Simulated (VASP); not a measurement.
# Pd (an interface model) in VASP: further runs

Runs on Pd (an interface model). Level: PBE. Tasks: relaxation of cell and atoms, single point.

Everything below comes from runs of VASP 6.6.1. Logs are shortened: lines on timing, memory, paths and dates and some standing lists are left out, and cuts for length are marked.

## (1) Starting point

The cell holds a interface, 6 atoms: a = 2.785 Å, b = 2.785 Å, c = 13.643 Å, α = 90.00°, β = 90.00°, γ = 120.00°.

The cell was built by a generator and needn't be a form met in nature.

## (2) Relaxation of cell and atoms, PBE

Contents of INCAR:

```
SYSTEM = Pd
PREC     = Accurate       ! precision mode
ENCUT    = 520            ! plane-wave cutoff, eV
EDIFF    = 1E-6           ! SCF threshold, eV
ISMEAR   = 1              ! smearing method
SIGMA    = 0.1            ! smearing width, eV
LREAL    = .False.        ! projectors in reciprocal space
LASPH    = .True.         ! aspherical terms in the spheres
NELM     = 120            ! most SCF steps
ALGO     = Normal         ! electronic algorithm
ISIF     = 3              ! what is computed and relaxed
LWAVE    = .False.        ! write WAVECAR
LCHARG   = .False.        ! write CHGCAR
GGA      = PE             ! functional
IBRION   = 2              ! ionic algorithm
NSW      = 90             ! ionic steps
EDIFFG   = -0.01          ! ionic threshold
LATTICE_CONSTRAINTS= .FALSE. .FALSE. .TRUE.
KPAR     = 2
```

Contents of KPOINTS:

```
regular mesh
0
Gamma
  19 19 6
  0 0 0
```

Contents of POSCAR:

```
Pd
1.0
    2.7849541900      0.0000000000      0.0000000000
   -1.3924771500      2.4118411400      0.0000000000
    0.0000000000      0.0000000000     13.6434342400
Pd
6
Direct
    0.0000000000      0.0000000000      0.0000000000
    0.3333330000      0.6666670000      0.1666666500
    0.6666670000      0.3333330000      0.3333333100
    0.0000000000      0.0000000000      0.4999999600
    0.6666670000      0.3333330000      0.6666666200
    0.3333330000      0.6666670000      0.8333332700
```

Potentials or basis: VASP PAW PBE potentials, release 64 (Pd).

Started as:

```
$ cat potpaw_PBE.64/Pd/POTCAR > POTCAR
$ mpirun -np 2 vasp_std > vasp.out
```

OUTCAR:

```text
SYSTEM = Pd
   PREC = Accurate
   ENCUT = 520
   EDIFF = 1E-6
   ISMEAR = 1
   LREAL = .False.
   LASPH = .True.
   NELM = 120
   ISIF = 3
   GGA = PE
   IBRION = 2
   NSW = 90
   EDIFFG = -0.01

 ion  position               nearest neighbor table
   1  0.000  0.000  0.000-   2 2.78   6 2.78   2 2.78   2 2.78   6 2.78   6 2.78
   2  0.333  0.667  0.167-   1 2.78   3 2.78   3 2.78   1 2.78   1 2.78   3 2.78
   3  0.667  0.333  0.333-   4 2.78   2 2.78   2 2.78   4 2.78   4 2.78   2 2.78
   4  0.000  0.000  0.500-   3 2.78   5 2.78   3 2.78   3 2.78   5 2.78   5 2.78
   5  0.667  0.333  0.667-   6 2.78   6 2.78   4 2.78   4 2.78   4 2.78   6 2.78
   6  0.333  0.667  0.833-   5 2.78   5 2.78   1 2.78   1 2.78   1 2.78   5 2.78

  LATTYP: Found a hexagonal cell.
 ALAT       =     2.7849541900
 C/A-ratio  =     4.8989797710

  Lattice vectors:

 A1 = (   2.7849541900,   0.0000000000,   0.0000000000)
 A2 = (  -1.3924771500,   2.4118411400,   0.0000000000)
 A3 = (   0.0000000000,   0.0000000000,  13.6434342400)

Analysis of symmetry for initial positions (statically):
=====================================================================
 Subroutine PRICEL returns:
 Original cell was already a primitive cell.

 Routine SETGRP: Setting up the symmetry group for a
 hexagonal supercell.

 Subroutine GETGRP returns: Found 24 space group operations
 (whereof 12 operations were pure point group operations)
 out of a pool of 24 trial point group operations.

The static configuration has the point symmetry D_3h.
 The point group associated with its full space group is D_6h.

Analysis of symmetry for dynamics (positions and initial velocities):
=====================================================================
 Subroutine PRICEL returns:
 Original cell was already a primitive cell.

 Routine SETGRP: Setting up the symmetry group for a
 hexagonal supercell.

 Subroutine GETGRP returns: Found 24 space group operations
 (whereof 12 operations were pure point group operations)
 out of a pool of 24 trial point group operations.

The dynamic configuration has the point symmetry D_3h.
 The point group associated with its full space group is D_6h.

 Subroutine INISYM returns: Found 24 space group operations
 (whereof 12 operations are pure point group operations),
 and found     1 'primitive' translations

----------------------------------------------------------------------------------------

                                     Primitive cell

  volume of cell :      91.6411

  direct lattice vectors                    reciprocal lattice vectors
     2.784954190  0.000000000  0.000000000     0.359072334  0.207310511  0.000000000
    -1.392477150  2.411841140  0.000000000     0.000000000  0.414621006  0.000000000
     0.000000000  0.000000000 13.643434240     0.000000000  0.000000000  0.073295329

  length of vectors
     2.784954190  2.784954272 13.643434240     0.414621018  0.414621006  0.073295329

  position of ions in fractional coordinates (direct lattice)
     0.000000000  0.000000000  0.000000000
     0.333333000  0.666667000  0.166666650
     0.666667000  0.333333000  0.333333310
     0.000000000  0.000000000  0.499999960
     0.666667000  0.333333000  0.666666620
     0.333333000  0.666667000  0.833333270

  ion indices of the primitive-cell ions
   primitive index   ion index
                 1           1
                 2           2
                 3           3
                 4           4
                 5           5
                 6           6

----------------------------------------------------------------------------------------

 KPOINTS: regular mesh

Automatic generation of k-mesh.
 Grid dimensions read from file:
 generate k-points for:   19   19    6

 Generating k-lattice:

  Cartesian coordinates                     Fractional coordinates (reciprocal lattice)
     0.018898544  0.010911080  0.000000000     0.052631579  0.000000000  0.000000000
     0.000000000  0.021822158  0.000000000     0.000000000  0.052631579  0.000000000
     0.000000000  0.000000000  0.012215888     0.000000000  0.000000000  0.166666667

  Length of vectors
     0.021822159  0.021822158  0.012215888

  Shift w.r.t. Gamma in fractional coordinates (k-lattice)
     0.000000000  0.000000000  0.000000000

 Subroutine IBZKPT returns following result:
 ===========================================

 Found    160 irreducible k-points:

 Following reciprocal coordinates:
            Coordinates               Weight
  0.000000  0.000000  0.000000      1.000000
  0.052632  0.000000  0.000000      6.000000
  0.105263  0.000000  0.000000      6.000000
  0.157895  0.000000  0.000000      6.000000
  0.210526  0.000000  0.000000      6.000000
  0.263158  0.000000  0.000000      6.000000
[... 16 lines left out ...]
  0.263158  0.105263  0.000000     12.000000
  0.315789  0.105263  0.000000     12.000000
 [... further k-points ...]
   k-points           NKPTS =    160   k-points in BZ     NKDIM =    160   number of bands    NBANDS=     36
   number of dos      NEDOS =    301   number of ions     NIONS =      6
   total plane-waves  NPLWV =  62208
   dimension x,y,z NGX =    24 NGY =   24 NGZ =  108
   dimension x,y,z NGXF=    48 NGYF=   48 NGZF=  216
   ions per type =               6
   NGX,Y,Z   is equivalent  to a cutoff of  14.33, 14.33, 13.16 a.u.
   NGXF,Y,Z  is equivalent  to a cutoff of  28.65, 28.65, 26.32 a.u.
 SYSTEM =  Pd
   PREC   = accura    normal or accurate (medium, high low for compatibility)
   ISTART =      0    job   : 0-new  1-cont  2-samecut
   ICHARG =      2    charge: 1-file 2-atom 10-const
   ISPIN  =      1    spin polarized calculation?
   LNONCOLLINEAR =      F non collinear calculations
   LSORBIT =      F    spin-orbit coupling
   LASPH  =      T    aspherical Exc in radial PAW
   ENCUT  =  520.0 eV  38.22 Ry    6.18 a.u.   5.18  5.18 25.37*2*pi/ulx,y,z
   NELM   =    120;   NELMIN=  2; NELMDL= -5     # of ELM steps
   EDIFF  = 0.1E-05   stopping-criterion for ELM
   LREAL  =      F    real-space projection
   EDIFFG = -.1E-01   stopping-criterion for IOM
   NSW    =     90    number of steps for IOM
   IBRION =      2    ionic relax: 0-MD 1-quasi-New 2-CG
   NFREE  =      1    steps in history (QN), initial steepest desc. (CG)
   ISIF   =      3    stress and relaxation
   ISYM   =      2    0-nonsym 1-usesym 2-fastsym
   POTIM  = 0.5000    time-step for ionic-motion
   TEBEG  =    0.0;   TEEND  =   0.0 temperature during run
   PSTRESS=    0.0 pullay stress
   NELECT =      60.0000    total number of electrons
   NUPDOWN=      -1.0000    fix difference up-down
   EMIN   =  10.00;   EMAX   =-10.00  energy-range for DOS
   EFERMI =   0.00;   METHOD = LEGACY
   ISMEAR =     1;   SIGMA  =   0.10  broadening in eV -4-tet -1-fermi 0-gaus
   EFERMI_NEDOS =   21; number of points for ismear=-14 and -15
   IALGO  =     38    algorithm
   IMIX   =      4    mixing-type and parameters
     AMIX     =   0.40;   BMIX     =  1.00
     AMIX_MAG =   1.60;   BMIX_MAG =  1.00
  volume/ion in A,a.u.               =      15.27       103.07
  Fermi-wavevector in a.u.,A,eV,Ry     =   1.421549  2.686338 27.494665  2.020801
  Thomas-Fermi vector in A             =   2.542347
   LORBIT       =      0    0 simple, 1 ext, 2 COOP (PROOUT), +10 PAW based schemes
   GGA     = PE    functional components
   LHFCALC =     F    Hartree Fock is set to
   AEXX    =    0.0000 exact exchange contribution
   IVDW    =     0    specifies the selected vdW correction
   LEPSILON=     F    determine dielectric tensor
   LRPA    =     F    only Hartree local field effects (RPA)
 conjugate gradient relaxation of ions
 non-spin polarized calculation
 Methfessel and Paxton  Order N= 1 SIGMA  =   0.10
  energy-cutoff  :      520.00
  volume of cell :       91.64
 maximum number of plane-waves:      2494
 NGX is ok and might be reduce to    24
   NGX = 11   NGY = 11   NGZ = 51

--------------------------------------- Ionic step        1  -------------------------------------------

 number of electron      60.0000000 magnetization

 Free energy of the ion-electron system (eV)
  ---------------------------------------------------
  ext. energy  EPLUGINS =         0.00000000
  ---------------------------------------------------
  free energy    TOTEN  =       -31.23600213 eV

  energy without entropy =      -31.23566416  energy(sigma->0) =      -31.23588947

------------------------ aborting loop because EDIFF is reached ----------------------------------------

  FORCE on cell =-STRESS in cart. coord.  units (eV):
  Direction    XX          YY          ZZ          XY          YZ          ZX
  --------------------------------------------------------------------------------------
  -------------------------------------------------------------------------------------
  Total        0.0636137      0.0636137      0.5558101     -0.0000000      0.0000000     -0.0000000
  in kB        1.1121685      1.1121686      9.7173207     -0.0000000      0.0000000     -0.0000000
  external PRESSURE =       3.9805526 kB  Pullay stress =       0.0000000 kB
[... 105 lines left out ...]
  energy  without entropy=      -31.2366677101  energy(sigma->0) =      -31.23734129

--------------------------------------- Ionic step        4  -------------------------------------------

 number of electron      60.0000004 magnetization

 Free energy of the ion-electron system (eV)
  ---------------------------------------------------
  ext. energy  EPLUGINS =         0.00000000
  ---------------------------------------------------
  free energy    TOTEN  =       -31.23776355 eV

  energy without entropy =      -31.23678173  energy(sigma->0) =      -31.23743628

 E-fermi :   9.1456     XC(G=0): -12.9422

 val. band max:        9.1452216752   @ k =   0.4737   0.0000   0.0000
 cond. band min:       9.1463017995   @ k =   0.3684   0.2105   0.1667
 fundamental gap:      0.0010801244
 Fermi energy:         9.1456190200

 k-point     1 :       0.0000    0.0000    0.0000
  band No.  band energies     occupation
      1       2.2976      2.00000
      2       3.1844      2.00000
      3       3.1966      2.00000
      4       4.1404      2.00000
      5       4.2202      2.00000
      6       4.2215      2.00000
[... 925 lines left out ...]
     35      12.7434      0.00000
     36      16.7134      0.00000

 [... further k-points ...]

------------------------ aborting loop because EDIFF is reached ----------------------------------------

  FORCE on cell =-STRESS in cart. coord.  units (eV):
  Direction    XX          YY          ZZ          XY          YZ          ZX
  --------------------------------------------------------------------------------------
  -------------------------------------------------------------------------------------
  Total       -0.2348018     -0.2348018     -0.0212905      0.0000000     -0.0000000      0.0000000
  in kB       -4.0885619     -4.0885621     -0.3707278      0.0000001     -0.0000000      0.0000000
  external PRESSURE =      -2.8492839 kB  Pullay stress =       0.0000000 kB
[... 21 lines left out ...]
  FREE ENERGIE OF THE ION-ELECTRON SYSTEM (eV)
  ---------------------------------------------------
  free  energy   TOTEN  =       -31.2377635548 eV

  energy  without entropy=      -31.2367817293  energy(sigma->0) =      -31.23743628

 reached required accuracy - stopping structural energy minimisation
```

Run time: 11 min. Hardware: 2 MPI ranks of Intel Xeon Platinum 8488C (Sapphire Rapids), shared host; peak memory 0.5 GiB.

Results:

* Free energy: -31.2378 eV
* Relaxed volume: 15.34 Å³/atom
* Relaxed cell: a = 2.785 Å, b = 2.785 Å, c = 13.699 Å, α = 90.00°, β = 90.00°, γ = 120.00°
* Space group after relaxing (to 0.05 Å): P6_3/mmc (No. 194)
* Energy gained by relaxing: 0.3 meV/atom
* Ionic steps: 4
* Pressure after relaxing: -0.3 GPa
* Largest force after relaxing: 0.006 eV/Å
* Band gap on the k mesh: none (metal or under the smearing width)

Forces on the atoms (eV/Å):
```
Pd   0.000  0.000  0.000
Pd   0.000  0.000  0.006
Pd   0.000  0.000 -0.006
Pd   0.000  0.000  0.000
Pd   0.000  0.000  0.006
Pd   0.000  0.000 -0.006
```

Stress tensor (GPa, compression positive):
```
-0.41  0.00  0.00
 0.00 -0.41  0.00
 0.00  0.00 -0.04
```

The path:
```tsv
step	energy change (eV)	largest force (eV/Å)	pressure (GPa)	volume (Å³)
1	0.0000	0.0721	0.40	91.64
2	-0.0017	0.0213	-0.35	92.05
3	-0.0017	0.0218	-0.35	92.05
4	-0.0018	0.0056	-0.28	92.01
```

Final structure:
```
Pd
1.0
     2.78495    0.00000    0.00000
    -1.39248    2.41184    0.00000
     0.00000    0.00000   13.69855
Pd
6
Direct
  0.00000 0.00000 0.00000
  0.33333 0.66667 0.16701
  0.66667 0.33333 0.33299
  0.00000 0.00000 0.50000
  0.66667 0.33333 0.66701
  0.33333 0.66667 0.83299
```

## (3) Single point, PBE

This run uses another cell than the first one, of 15.34 Å³/atom, 1.004 times its volume.

Contents of INCAR:

```
SYSTEM = Pd
ALGO = Normal
EDIFF = 1E-6
ENCUT = 520
GGA = PE
ISIF = 2
ISMEAR = 1
KPAR = 2
LASPH = .True.
LCHARG = .True.
LREAL = .False.
LVHAR = .True.
LWAVE = .False.
NBANDS = 39
NELM = 80
PREC = Accurate
SIGMA = 0.1
```

Contents of KPOINTS:

```
k-points
0
Gamma
  19 19 6
  0 0 0
```

Contents of POSCAR:

```
Pd                                      
1.0
    2.7849541900      0.0000000000      0.0000000000
   -1.3924771500      2.4118411400      0.0000000000
    0.0000000000      0.0000000000     13.6985501034
  Pd            
     6
Direct
     1.0000000000000000    0.0000000000000000    0.0000000000000000
     0.3333330000000032    0.6666669999999968    0.1670068773032523
     0.6666669999999968    0.3333330000000032    0.3329930826967515
     0.0000000000000000    1.0000000000000000    0.4999999599999967
     0.6666669999999968    0.3333330000000032    0.6670068473032498
     0.3333330000000032    0.6666669999999968    0.8329930426967482
```

Potentials or basis: VASP PAW PBE potentials, release 64 (Pd).

Started as:

```
$ cat potpaw_PBE.64/Pd/POTCAR > POTCAR
$ mpirun -np 2 vasp_std > vasp.out
```

It took 5 min on 2 MPI ranks of Intel Xeon Platinum 8488C (Sapphire Rapids), shared host; peak memory 0.5 GiB.

Results (log left out):

```
Free energy            : -31.2380 eV
Pressure               : -0.3 GPa
Largest force          : 0.006 eV/Å
Band gap on the k mesh : none (metal or under the smearing width)
```

Forces in eV/Å, atoms in the order of the input:
```
Pd   0.000  0.000  0.000
Pd   0.000  0.000  0.006
Pd   0.000  0.000 -0.006
Pd   0.000  0.000  0.000
Pd   0.000  0.000  0.006
Pd   0.000  0.000 -0.006
```

Stress tensor (GPa, compression positive):
```
-0.40  0.00  0.00
 0.00 -0.40  0.00
 0.00  0.00 -0.03
```

Levels at points of the mesh, in eV from the Fermi level:
```csv
k point,band 26,band 27,band 28,band 29,band 30,band 31,band 32,band 33,band 34,band 35
"(0.00, 0.00, 0.00)",-1.30,-1.30,-1.01,-1.01,-0.62,-0.62,-0.44,-0.44,-0.09,-0.09
"(0.00, 0.00, 0.50)",-1.30,-0.88,-0.88,-0.88,-0.88,-0.21,-0.21,-0.21,-0.21,0.06
```
